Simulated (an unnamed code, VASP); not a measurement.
## Two plane-wave programs on O

```xyz
16
Lattice="7.8773 0.0000 0.0000 0.0000 7.8773 0.0000 0.0000 0.0000 7.8773" Properties=species:S:1:pos:R:3 pbc="T T T"
O     4.1911    2.9753    6.2110
O     3.3893    2.0257    6.1224
O     1.0289    3.0035    4.2832
O     0.8866    3.4050    3.1123
O     4.1257    7.6380    1.5149
O     4.0566    6.5183    0.9727
O     6.8328    4.0682    5.8835
O     6.7214    2.8509    5.6425
O     0.0605    0.5351    3.6317
O     0.2704    0.5682    2.4040
O     6.1130    5.2268    0.3540
O     6.5036    6.3893    0.1342
O     6.1749    6.4072    3.6490
O     5.7101    6.7467    4.7540
O     1.8470    4.0456    0.7524
O     1.6921    3.7944   -0.4581
```

Alike in both runs: task relaxation of the atoms; functional LDA; k mesh 1 × 1 × 1; occupations fermi-dirac, width 0.02 eV; collinear spin.

```csv
,VASP,unnamed code
version,VASP 6.6.1,unnamed code
potentials or method,"VASP PAW LDA potentials, release 64 (O)","scalar-relativistic, plane waves, PAW"
plane-wave cutoff (eV),520,420
valence electrons in the cell,96,96
```

The unnamed code gave:

- net moment per atom (μB): 1.00
- size of the moment on the site where the two differ most (μB): 0.54
- energy change over the relaxation (meV/atom): -50

Which values does VASP return?

net moment per atom (μB): 1.00; size of the moment on the site where the two differ most (μB): 0.82; energy change over the relaxation (meV/atom): -12.

Site moments also hang on the region over which each program counts them. One of these differences is far larger than is usual between the two programs; its cause wasn't traced.

Caveats: the standard files for N, O and F lose accuracy on very short bonds. As with any semilocal functional, this LDA gap is likely too small.

How long it took:

- unnamed code: 21 s of wall time on 1 thread of an Arm Neoverse V1, started by `dft run input.yaml --threads 1 --pin off --max-ram 3072MiB --backend cpu --events-out ev --progress --plain --runs-dir out`.

Each run was timed once on a shared host, so it is rough. The unnamed code's time covers its whole relaxation, of 5 steps. The unnamed code was a development build. These times show the scale of the cost.
